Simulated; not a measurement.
The calculation used DFT PBE, scalar-relativistic, plane waves, PAW, and for the lanthanide a 4f-in-core norm-conserving potential. Settings: cutoff 690 eV, Γ-centred meshes spaced at most about 0.3 Å⁻¹, and about 0.25 Å⁻¹ or finer for metals (2π included), Gaussian smearing. No spin polarisation in the final relaxations.

Temperature and zero-point effects are left out.

Two relaxed structures of TmCl:

A. Space group Fm-3m (No. 225), cubic, a = 5.494 Å. Tm is surrounded by 6 Cl at 2.75 Å; around Cl lie 6 Tm at 2.75 Å.

B. Space group P6/mmm (No. 191), hexagonal, a = 3.668 Å, c = 5.148 Å. Around Tm lie 2 Cl at 2.57 Å; around Cl lie 2 Tm at 2.57 Å.

Question: Which form is favoured at zero pressure, and by what margin per atom?

Answer: B is lower, by 290 meV/atom. A has the rock salt type, space group Fm-3m (No. 225), 20.7 Å³/atom and no gap on its mesh; B has space group P6/mmm (No. 191), 30.0 Å³/atom and no gap. Counting Cl atoms around Tm (those within 1.25 times the shortest such distance or 1.15 times the sum of covalent radii, 1.27 where that leaves under three), A has Tm 6 and B has Tm 2. The lower one is the more open, so pressure narrows the difference. Both come from invented guesses. A third cell relaxed alike, in P6_3/mmc, lies 74 meV/atom below the lower of the two.

Cells relaxed within their symmetry can be saddle points.

The lanthanide is trivalent by construction, without f bands, f moments or other valences.

Cost: 3 of the runs behind this (PBE cell relaxation; inputs of 2 to 4 atoms) took 96 s to 3.5 min of wall time each, on one thread of Intel Xeon at 2.5 GHz (Skylake/Cascade Lake). Launch command: `dft run input.yaml --threads 1 --pin off --max-ram 2560MiB --backend cpu --events-out ev --progress --plain --runs-dir out`. The hosts were shared with other jobs. The program was a development build.
